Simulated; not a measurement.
# Notes on SrLi2GeSe4

```yaml
crystal:
  lattice:
    - [-3.43327, 3.43327, 4.06776]
    - [3.43327, -3.43327, 4.06776]
    - [3.43327, 3.43327, -4.06776]
  atoms:
    - { symbol: Ge, position: [0.50000, 0.50000, 0.00000] }
    - { symbol: Se, position: [0.14205, 0.53335, 0.00000] }
    - { symbol: Se, position: [0.46665, 0.46665, 0.60870] }
    - { symbol: Se, position: [0.53335, 0.14205, 0.00000] }
    - { symbol: Se, position: [0.85795, 0.85795, 0.39130] }
    - { symbol: Sr, position: [0.00000, 0.00000, 0.00000] }
    - { symbol: Li, position: [0.75000, 0.25000, 0.50000] }
    - { symbol: Li, position: [0.25000, 0.75000, 0.50000] }
```

Level: PBE, no spin polarisation; 420 eV; 5×5×5 Γ-centred mesh; fermi-dirac occupations (width 0.1 eV); the program, fixed geometry.

- Electronic structure: The gap is 1.53 eV, direct at the points sampled. A semilocal functional usually gives too small a gap.
- Charges: Bader charges in e: Sr +1.50, Li +0.87, Ge +1.03, Se -1.07. In the mean Sr gives up most and Se takes most.
- Stress: The pressure is 2.6 GPa (compression positive), so with the atoms held at these fractions the cell would first expand; the forces are large, so a full relaxation may end otherwise.
- Band edges: Within 0.7 eV of the edges, the states project mainly on Se p (96 %) below the gap and on Se p (49 %) and Ge s (27 %) above it.
- Formation energy: -1.12 eV an atom against the elements' usual phases (free molecules for gases, crystals otherwise, with no correction for O₂ or N₂), so it is bound against them; other compounds may still compete. Relaxing would lower it.
- Forces: The largest is on Se2 (and as large on other atoms): 0.83 eV/Å, components (0.47, -0.47, -0.50). It makes 178° with the line to a nearest neighbour, Ge1 at 2.31 Å, pointing away from it.
- Contacts: Ge–Se at 2.31 Å: least valence density 0.65 e/Å³ and ELF 0.65 there. Se–Li at 2.58 Å: least valence density 0.11 e/Å³ and ELF 0.05 there, a closed-shell (ionic or weak) contact. Sr–Se at 3.24 Å: least valence density 0.12 e/Å³ and ELF 0.12 there, a closed-shell (ionic or weak) contact. Both are smooth PAW fields, read partly inside the augmentation spheres.

Origin: a known structure type with other elements, at an estimated volume, so it need not be a known compound. Caveats: the mesh misses a band edge that the path finds.

Run time: the run behind this (8 atoms in its input) took 1.9 min of wall time on one thread (processor not recorded). The program was a development build.
